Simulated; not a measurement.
A sheet of BN under strain

A free-standing layer, 2 atoms in a cell of 2.509 × 2.509 Å at 120° (honeycomb type), 0.00 Å between its outer nuclei, built from a prototype, its stability not tested in these runs. The program: PBE+D3(BJ), PAW, 420 eV, 12×12×1 mesh. It is strained by x per cent equally along both axes, atoms relaxed; y is the tensile stress along x per length. Symmetry keeps the layer flat. The small cell can't ripple, as a free sheet would under compression.

```tsv
x (%)	y (N/m)
-4.0	-17.42
-2.0	-7.86
0.0	0.01
2.0	6.48
4.0	?
7.0	17.85
```

Question: Fit y = c1 x + c2 x² to the other rows, give the stiffness, and predict the missing row.

Answer: Least squares on the rows shown. y = 3.6786 x − 0.16212 x². The stiffness C11 + C12 is 100 c1 = 368 N/m, and the parabola would peak at x = 11 %, far outside the rows, so that is no strength. At x = 4.0 the fit asked for gives 12.12 N/m. The run gave 11.76 N/m, so the fit is 0.36 N/m too high, 1 % of the span of the series, against an rms of 0.13 N/m on the fitted rows. With a term in x³ added, a fit to the same known rows predicts 11.73 N/m, so most of the miss is curvature that the known rows already hold.

Time and hardware: 6 of the runs behind this (inputs of 2 atoms) needed 6.4 to 32 s of wall time each (median 7.5 s), on one thread of Intel Xeon at 2.5 GHz (Skylake/Cascade Lake), where recorded. Some hosts were shared, and the program was a development build.
